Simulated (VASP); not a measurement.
# How strain moves the gap of TiO2 (Anatase), part 2 of 3

Aim: follow the gap and pressure of TiO2 (Anatase) through compression, expansion and shear. All runs use PBE. Left out of this account: 1 further run (self-consistent run: a reference on another mesh). The start is a cell from a database of measured crystal structures.

VASP 6.6.1; PBE; plane waves and PAW (Ti_sv, O).

So far, least gap on mesh and path (eV): step 2 (bands, cell as listed) 2.10; step 3 (cell volume +4.0 %) 2.01; step 4 (cell volume +8.0 %) 1.92.

### Step 5. Bands, sheared, principal strains -2.8, -0.7, +3.6 %

The cell is sheared at fixed volume, which lowers its symmetry.

Input file INCAR:

```
SYSTEM = TiO2
PREC = Accurate
ENCUT = 520
EDIFF = 1E-06
NELM = 100
ISMEAR = -1
SIGMA = 0.05
LREAL = .FALSE.
ALGO = Normal
GGA = PE
NBANDS = 40
LASPH = .TRUE.
LORBIT = 11
LWAVE = .FALSE.
LCHARG = .FALSE.
KPAR = 4
```

Input file POSCAR:

```
TiO2
1.0
   -3.8452990000     -0.0574460000     -0.0961500000
    0.0574460000      3.7428840000     -0.0078570000
    1.7730520000     -1.8328420000     -4.6855220000
Ti O
2 4
Direct
    0.0000000000      0.0000000000      0.0000000000
    0.7500000000      0.2500000000      0.5000000000
    0.7919000000      0.7919000000      0.5838000000
    0.5419000000      0.0419000000      0.0838000000
    0.9581000000      0.4581000000      0.9162000000
    0.2081000000      0.2081000000      0.4162000000
```

Input file KPOINTS:

```
Automatic mesh
0
Gamma
7 7 7
0 0 0
```

Input file KPOINTS_OPT:

```
Line mode
16
Line-mode
Reciprocal
  0.00000000  -0.50000000   0.00000000 X
  0.00000000   0.00000000   0.00000000 GAMMA

  0.00000000   0.00000000   0.00000000 GAMMA
  0.50000000   0.00000000   0.00000000 Y

  0.50000000  -0.50000000   0.00000000 L
  0.00000000   0.00000000   0.00000000 GAMMA

  0.00000000   0.00000000   0.00000000 GAMMA
 -0.50000000   0.00000000   0.50000000 Z

 -0.50000000  -0.50000000   0.50000000 N
  0.00000000   0.00000000   0.00000000 GAMMA

  0.00000000   0.00000000   0.00000000 GAMMA
  0.00000000   0.00000000   0.50000000 M

  0.00000000  -0.50000000   0.50000000 R
  0.00000000   0.00000000   0.00000000 GAMMA
```

PAW data sets: Ti_sv and O (PBE family, release 64).

Started as:

```sh
$ mpirun -np 4 vasp_std
```

The job ended after 4.5 min (4 MPI ranks of AMD EPYC 7R43, shared host; peak memory 2.4 GiB; 17 min of CPU time).

The path and its labels are those of the sheared lattice, so a letter need not mean the same point as in the unstrained cell.

Numbers from this step:

| Quantity | Value |
| --- | --- |
| SCF cycles | 18 |
| irreducible k-points | 172 |
| symmetry operations | 2 |
| free energy (TOTEN) | -53.7232 eV |
| Fermi energy | 4.426 eV |
| pressure | 6.139 GPa |
| least gap on mesh and path | 2.064 eV |
| least direct gap on mesh and path | 2.358 eV |
| valence top at k | -0.4286, 0.4286, 0 |
| least direct gap at k | 0, 0, 0.2333 |

Electronic bands along the path, in eV, zero at the valence-band top; v1 is the highest filled band, c1 the lowest empty one:

| point | v4 | v3 | v2 | v1 | c1 | c2 | c3 | c4 |
| --- | --- | --- | --- | --- | --- | --- | --- | --- |
| X | -1.96 | -0.88 | -0.84 | -0.53 | 3.17 | 3.45 | 3.56 | 3.66 |
| 0.47 of the way | -1.58 | -0.78 | -0.70 | -0.47 | 2.95 | 3.29 | 3.32 | 3.59 |
| Γ | -0.86 | -0.66 | -0.54 | -0.34 | 2.06 | 2.82 | 3.84 | 3.90 |
| 0.53 of the way | -1.29 | -0.91 | -0.87 | -0.52 | 2.93 | 3.19 | 3.23 | 3.59 |
| Y | -1.81 | -1.08 | -0.94 | -0.70 | 3.18 | 3.44 | 3.55 | 3.65 |
| jump to L | -2.07 | -2.01 | -0.11 | -0.03 | 3.18 | 3.36 | 3.79 | 3.82 |
| 0.47 of the way | -1.89 | -0.89 | -0.63 | -0.18 | 2.93 | 3.11 | 3.41 | 3.74 |
| Γ | -0.86 | -0.66 | -0.54 | -0.34 | 2.06 | 2.82 | 3.84 | 3.90 |
| 0.47 of the way | -1.23 | -0.89 | -0.81 | -0.57 | 2.88 | 3.08 | 3.22 | 3.59 |
| Z | -1.77 | -1.05 | -0.92 | -0.65 | 3.19 | 3.34 | 3.51 | 3.74 |
| jump to N | -2.07 | -2.02 | -0.09 | -0.03 | 3.22 | 3.41 | 3.79 | 3.80 |
| 0.47 of the way | -1.87 | -0.95 | -0.64 | -0.33 | 2.95 | 3.13 | 3.46 | 3.70 |
| Γ | -0.86 | -0.66 | -0.54 | -0.34 | 2.06 | 2.82 | 3.84 | 3.90 |
| 0.47 of the way | -1.08 | -0.92 | -0.31 | -0.20 | 2.16 | 2.71 | 3.72 | 3.85 |
| M | -1.27 | -1.11 | -0.18 | -0.11 | 2.43 | 2.43 | 3.67 | 3.79 |
| jump to R | -1.98 | -0.88 | -0.80 | -0.56 | 3.15 | 3.45 | 3.55 | 3.68 |
| 0.47 of the way | -1.56 | -0.76 | -0.70 | -0.49 | 2.94 | 3.28 | 3.34 | 3.59 |
| Γ | -0.86 | -0.66 | -0.54 | -0.34 | 2.06 | 2.82 | 3.84 | 3.90 |

Of the projections kept (Ti, O), the largest for each band there; the rest of the weight can lie on other orbitals:

| point | v4 | v3 | v2 | v1 | c1 | c2 | c3 | c4 |
| --- | --- | --- | --- | --- | --- | --- | --- | --- |
| X | O 0.82 | O 0.98 | O 0.88 | O 0.92 | Ti 0.97 | Ti 0.89 | Ti 0.88 | Ti 0.92 |
| Γ | O 0.80 | O 0.99 | O 0.84 | O 1.00 | Ti 1.00 | Ti 1.00 | Ti 0.85 | Ti 0.83 |
| Y | O 0.78 | O 0.98 | O 0.83 | O 0.93 | Ti 0.95 | Ti 0.92 | Ti 0.90 | Ti 0.88 |
| L | O 0.75 | O 0.73 | O 0.96 | O 0.97 | Ti 0.95 | Ti 0.95 | Ti 0.82 | Ti 0.82 |
| Γ | O 0.80 | O 0.99 | O 0.84 | O 1.00 | Ti 1.00 | Ti 1.00 | Ti 0.85 | Ti 0.83 |
| Z | O 0.76 | O 0.98 | O 0.83 | O 0.92 | Ti 0.94 | Ti 0.88 | Ti 0.90 | Ti 0.92 |

Force by atom:

| atom | x (eV/Å) | y (eV/Å) | z (eV/Å) | size |
| --- | --- | --- | --- | --- |
| Ti1 | -0.153 | -0.025 | -0.624 | 0.643 |
| Ti2 | 0.153 | 0.025 | 0.624 | 0.643 |
| O3 | 0.081 | 0.004 | 0.206 | 0.221 |
| O4 | -0.439 | -0.032 | 0.183 | 0.477 |
| O5 | -0.081 | -0.004 | -0.206 | 0.221 |
| O6 | 0.439 | 0.032 | -0.183 | 0.477 |

The gap is 2.06 eV, indirect. That is -0.03 eV from the cell as listed. The pressure is 6.14 GPa, and the symmetry operations fall from 16 to 2.

### Step 6. Bands, volume times 0.96

The cell is compressed evenly, with fractional positions held.

INCAR is that of step 5.

Edit POSCAR of step 5 so:

```diff
@@ -2,5 +2,5 @@
 1.0
-   -3.8452990000     -0.0574460000     -0.0961500000
-    0.0574460000      3.7428840000     -0.0078570000
-    1.7730520000     -1.8328420000     -4.6855220000
+   -3.7330558927      0.0000000000      0.0000000000
+    0.0000000000      3.7330558927      0.0000000000
+    1.8665279463     -1.8665279463     -4.6930042805
 Ti O
```

KPOINTS is that of step 5.

Input file KPOINTS_OPT:

```
Line mode
16
Line-mode
Reciprocal
  0.00000000   0.00000000   0.00000000 GAMMA
  0.50000000   0.50000000  -0.50000000 X

  0.50000000   0.50000000  -0.50000000 X
  0.57909283   0.42090717  -0.50000000 Y

  0.57909283   0.42090717  -0.50000000 Y
  0.57909283   0.00000000  -0.28954641 S

  0.57909283   0.00000000  -0.28954641 S
  0.00000000   0.00000000   0.00000000 GAMMA

  0.00000000   0.00000000   0.00000000 GAMMA
  0.00000000   0.00000000   0.50000000 Z

  0.00000000   0.00000000   0.50000000 Z
  0.42090717   0.00000000   0.28954641 S1

  0.42090717   0.00000000   0.28954641 S1
  0.50000000   0.00000000   0.00000000 N

  0.50000000   0.00000000   0.00000000 N
  0.50000000   0.50000000  -0.25000000 P

  0.50000000   0.50000000  -0.25000000 P
  0.42090717   0.42090717   0.07909283 Y1

  0.42090717   0.42090717   0.07909283 Y1
  0.00000000   0.00000000   0.50000000 Z

  0.50000000   0.50000000  -0.50000000 X
  0.50000000   0.50000000  -0.25000000 P
```

Started as:

```sh
$ mpirun -np 4 vasp_std
```

Wall time 2.9 min (4 MPI ranks); peak memory 1 GiB.

This step gave:

```
SCF cycles                        : 17
irreducible k-points              : 40
symmetry operations               : 16
free energy (TOTEN)               : -53.6378 eV
Fermi energy                      : 5.005 eV
pressure                          : 16.09 GPa
least gap on mesh and path        : 2.184 eV
least direct gap on mesh and path : 2.529 eV
valence top at k                  : 0.4333, 0.4333, -0.4333
least direct gap at k             : 0, 0, 0.2667
```

Electronic bands along the path, in eV, zero at the valence-band top; v1 is the highest filled band, c1 the lowest empty one:

| point | v4 | v3 | v2 | v1 | c1 | c2 | c3 | c4 |
| --- | --- | --- | --- | --- | --- | --- | --- | --- |
| Γ | -0.73 | -0.73 | -0.52 | -0.52 | 2.18 | 2.99 | 4.21 | 4.21 |
| 0.53 of the way | -1.92 | -0.93 | -0.64 | -0.26 | 3.13 | 3.31 | 3.70 | 3.95 |
| X | -2.15 | -2.15 | -0.05 | -0.05 | 3.52 | 3.52 | 4.03 | 4.03 |
| 0.53 of the way | -2.09 | -2.09 | -0.06 | -0.06 | 3.51 | 3.51 | 4.01 | 4.01 |
| Y | -1.98 | -1.98 | -0.09 | -0.09 | 3.49 | 3.49 | 3.97 | 3.97 |
| 0.53 of the way | -1.75 | -1.06 | -0.56 | -0.49 | 3.31 | 3.35 | 3.82 | 3.93 |
| S | -1.22 | -0.97 | -0.97 | -0.77 | 3.37 | 3.66 | 3.76 | 3.82 |
| 0.47 of the way | -1.58 | -0.99 | -0.78 | -0.62 | 3.30 | 3.53 | 3.55 | 3.82 |
| Γ | -0.73 | -0.73 | -0.52 | -0.52 | 2.18 | 2.99 | 4.21 | 4.21 |
| 0.47 of the way | -1.05 | -1.05 | -0.25 | -0.25 | 2.28 | 2.88 | 4.04 | 4.04 |
| Z | -1.27 | -1.27 | -0.11 | -0.11 | 2.57 | 2.57 | 3.98 | 3.98 |
| 0.47 of the way | -1.34 | -0.76 | -0.61 | -0.50 | 2.82 | 3.28 | 3.62 | 3.73 |
| S1 | -1.22 | -0.97 | -0.97 | -0.77 | 3.37 | 3.66 | 3.76 | 3.82 |
| 0.53 of the way | -1.58 | -1.04 | -0.78 | -0.75 | 3.41 | 3.70 | 3.77 | 3.86 |
| N | -2.05 | -1.03 | -0.79 | -0.65 | 3.40 | 3.74 | 3.75 | 3.86 |
| 0.53 of the way | -1.94 | -0.98 | -0.61 | -0.35 | 3.33 | 3.47 | 3.87 | 3.89 |
| P | -1.64 | -1.64 | -0.27 | -0.27 | 3.77 | 3.77 | 3.80 | 3.80 |
| 0.53 of the way | -1.98 | -1.76 | -0.18 | -0.12 | 3.56 | 3.60 | 3.92 | 3.98 |
| Y1 | -1.98 | -1.98 | -0.09 | -0.09 | 3.49 | 3.49 | 3.97 | 3.97 |
| 0.53 of the way | -1.06 | -1.06 | -0.60 | -0.60 | 3.17 | 3.17 | 3.73 | 3.73 |
| Z | -1.27 | -1.27 | -0.11 | -0.11 | 2.57 | 2.57 | 3.98 | 3.98 |
| jump to X | -2.15 | -2.15 | -0.05 | -0.05 | 3.52 | 3.52 | 4.03 | 4.03 |
| 0.53 of the way | -1.84 | -1.84 | -0.16 | -0.16 | 3.61 | 3.61 | 3.95 | 3.95 |
| P | -1.64 | -1.64 | -0.27 | -0.27 | 3.77 | 3.77 | 3.80 | 3.80 |

Of the projections kept (Ti, O), the largest for each band there; the rest of the weight can lie on other orbitals:

| point | v4 | v3 | v2 | v1 | c1 | c2 | c3 | c4 |
| --- | --- | --- | --- | --- | --- | --- | --- | --- |
| Γ | O 0.80 | O 0.80 | O 1.00 | O 1.00 | Ti 1.00 | Ti 1.00 | Ti 0.84 | Ti 0.84 |
| X | O 0.74 | O 0.74 | O 0.97 | O 0.97 | Ti 0.95 | Ti 0.95 | Ti 0.81 | Ti 0.81 |
| Y | O 0.75 | O 0.75 | O 0.96 | O 0.96 | Ti 0.95 | Ti 0.95 | Ti 0.82 | Ti 0.82 |
| S | O 0.91 | O 0.94 | O 0.90 | O 0.83 | Ti 0.90 | Ti 0.97 | Ti 0.85 | Ti 0.94 |
| Γ | O 0.80 | O 0.80 | O 1.00 | O 1.00 | Ti 1.00 | Ti 1.00 | Ti 0.84 | Ti 0.84 |
| Z | O 0.85 | O 0.85 | O 0.96 | O 0.96 | Ti 1.00 | Ti 1.00 | Ti 0.96 | Ti 0.96 |

Force by atom:

| atom | x (eV/Å) | y (eV/Å) | z (eV/Å) | size |
| --- | --- | --- | --- | --- |
| Ti1 | 0.000 | 0.000 | 0.000 | 0.000 |
| Ti2 | 0.000 | 0.000 | 0.000 | 0.000 |
| O3 | 0.000 | 0.000 | 0.386 | 0.386 |
| O4 | 0.000 | 0.000 | 0.386 | 0.386 |
| O5 | 0.000 | 0.000 | -0.386 | 0.386 |
| O6 | 0.000 | 0.000 | -0.386 | 0.386 |

The gap is 2.18 eV, indirect. That is +0.09 eV from the cell as listed. The pressure is 16.09 GPa.

### Step 7. Bands, volume times 0.92

The cell is scaled evenly once more. A prediction first. A parabola through the 4 pressures of evenly scaled cells so far, P = 5.87 -231.8 t +461 t² GPa with t = ln(V/V₁) and V₁ the volume at scale 1, gives 28.40 GPa at t = -0.0834. A straight line through the gaps, 2.094 -2.23 t eV, gives 2.28 eV.

INCAR is that of step 6.

Edit POSCAR of step 6 so:

```diff
@@ -2,5 +2,5 @@
 1.0
-   -3.7330558927      0.0000000000      0.0000000000
-    0.0000000000      3.7330558927      0.0000000000
-    1.8665279463     -1.8665279463     -4.6930042805
+   -3.6804706362      0.0000000000      0.0000000000
+    0.0000000000      3.6804706362      0.0000000000
+    1.8402353181     -1.8402353181     -4.6268968230
 Ti O
```

KPOINTS is that of step 6.

KPOINTS_OPT is that of step 6.

Started as:

```sh
$ mpirun -np 4 vasp_std
```

Elapsed: 3 min, on 4 MPI ranks; peak memory 0.95 GiB; 11 min of CPU time.

This step gave:

| Item | Value |
| --- | --- |
| free energy (TOTEN) | -53.2567 eV |
| Fermi energy | 5.362 eV |
| pressure | 28.63 GPa |
| least gap on mesh and path | 2.275 eV |
| least direct gap on mesh and path | 2.612 eV |
| least direct gap at k | 0, 0, 0.2857 |

The electronic bands at the labelled points (eV, zero at the valence-band top; v1 is the highest filled band, c1 the lowest empty one):

| point | v4 | v3 | v2 | v1 | c1 | c2 | c3 | c4 |
| --- | --- | --- | --- | --- | --- | --- | --- | --- |
| Γ | -0.68 | -0.68 | -0.56 | -0.56 | 2.27 | 3.15 | 4.46 | 4.46 |
| 0.47 of the way | -1.83 | -1.12 | -0.58 | -0.30 | 3.28 | 3.48 | 3.88 | 4.07 |
| X | -2.23 | -2.23 | -0.05 | -0.05 | 3.73 | 3.73 | 4.27 | 4.27 |
| 0.47 of the way | -2.18 | -2.18 | -0.06 | -0.06 | 3.72 | 3.72 | 4.25 | 4.25 |
| Y | -2.05 | -2.05 | -0.09 | -0.09 | 3.69 | 3.69 | 4.20 | 4.20 |
| 0.47 of the way | -1.96 | -1.14 | -0.50 | -0.41 | 3.51 | 3.53 | 4.05 | 4.17 |
| S | -1.26 | -1.03 | -0.99 | -0.70 | 3.55 | 3.88 | 3.98 | 4.06 |
| 0.47 of the way | -1.64 | -1.05 | -0.72 | -0.62 | 3.48 | 3.73 | 3.75 | 4.04 |
| Γ | -0.68 | -0.68 | -0.56 | -0.56 | 2.27 | 3.15 | 4.46 | 4.46 |
| 0.53 of the way | -1.10 | -1.10 | -0.20 | -0.20 | 2.41 | 2.99 | 4.27 | 4.27 |
| Z | -1.28 | -1.28 | -0.08 | -0.08 | 2.69 | 2.69 | 4.22 | 4.22 |
| 0.47 of the way | -1.36 | -0.76 | -0.65 | -0.45 | 2.96 | 3.45 | 3.83 | 3.96 |
| S1 | -1.26 | -1.03 | -0.99 | -0.70 | 3.55 | 3.88 | 3.98 | 4.06 |
| 0.47 of the way | -1.55 | -1.12 | -0.78 | -0.71 | 3.59 | 3.90 | 3.99 | 4.09 |
| N | -2.12 | -1.10 | -0.72 | -0.65 | 3.58 | 3.96 | 3.97 | 4.10 |
| 0.47 of the way | -1.93 | -1.07 | -0.61 | -0.46 | 3.49 | 3.61 | 4.12 | 4.14 |
| P | -1.68 | -1.68 | -0.29 | -0.29 | 3.99 | 3.99 | 4.02 | 4.02 |
| 0.53 of the way | -2.04 | -1.82 | -0.19 | -0.13 | 3.77 | 3.81 | 4.15 | 4.22 |
| Y1 | -2.05 | -2.05 | -0.09 | -0.09 | 3.69 | 3.69 | 4.20 | 4.20 |
| 0.47 of the way | -1.21 | -1.21 | -0.52 | -0.52 | 3.40 | 3.40 | 3.95 | 3.95 |
| Z | -1.28 | -1.28 | -0.08 | -0.08 | 2.69 | 2.69 | 4.22 | 4.22 |
| jump to X | -2.23 | -2.23 | -0.05 | -0.05 | 3.73 | 3.73 | 4.27 | 4.27 |
| 0.47 of the way | -1.96 | -1.96 | -0.14 | -0.14 | 3.80 | 3.80 | 4.20 | 4.20 |
| P | -1.68 | -1.68 | -0.29 | -0.29 | 3.99 | 3.99 | 4.02 | 4.02 |

Of the projections kept (Ti, O), the largest for each band there; the rest of the weight can lie on other orbitals:

| point | v4 | v3 | v2 | v1 | c1 | c2 | c3 | c4 |
| --- | --- | --- | --- | --- | --- | --- | --- | --- |
| Γ | O 0.80 | O 0.80 | O 0.99 | O 0.99 | Ti 1.00 | Ti 1.00 | Ti 0.82 | Ti 0.82 |
| X | O 0.73 | O 0.73 | O 0.97 | O 0.97 | Ti 0.95 | Ti 0.95 | Ti 0.81 | Ti 0.81 |
| Y | O 0.74 | O 0.74 | O 0.96 | O 0.96 | Ti 0.95 | Ti 0.95 | Ti 0.82 | Ti 0.82 |
| S | O 0.92 | O 0.93 | O 0.89 | O 0.83 | Ti 0.89 | Ti 0.97 | Ti 0.84 | Ti 0.94 |
| Γ | O 0.80 | O 0.80 | O 0.99 | O 0.99 | Ti 1.00 | Ti 1.00 | Ti 0.82 | Ti 0.82 |
| Z | O 0.85 | O 0.85 | O 0.95 | O 0.95 | Ti 1.00 | Ti 1.00 | Ti 0.96 | Ti 0.96 |

Force by atom:

| atom | x (eV/Å) | y (eV/Å) | z (eV/Å) | size |
| --- | --- | --- | --- | --- |
| Ti1 | 0.000 | 0.000 | 0.000 | 0.000 |
| Ti2 | 0.000 | 0.000 | 0.000 | 0.000 |
| O3 | 0.000 | 0.000 | 0.690 | 0.690 |
| O4 | 0.000 | 0.000 | 0.690 | 0.690 |
| O5 | 0.000 | 0.000 | -0.690 | 0.690 |
| O6 | 0.000 | 0.000 | -0.690 | 0.690 |

The gap is 2.27 eV, indirect. That is +0.18 eV from the cell as listed. The pressure is 28.63 GPa. The parabola predicted 28.40 GPa, -0.23 GPa off. The line predicted a gap of 2.28 eV, +0.01 eV off.

(Part 2 of 3 ends here.)

[Lines on the potential files, build, host, timing and source positions are cut from VASP's logs without a mark.]

[Logs are printed without paths, hosts, clocks, repeated set-up lines and the standing remarks that a program may print on its own settings, such as how far it seeks lower states.]

[Hosts, paths, dates, database ids (printed as entryN), source tags and the programs' standing remarks are cut or masked in the printed files.]

[A measured line is paired with the nearest computed mode of its activity, which favours agreement.]

[In band tables of VASP the shares of atoms and orbitals are scaled to a sum of 1 inside the atoms' spheres.]
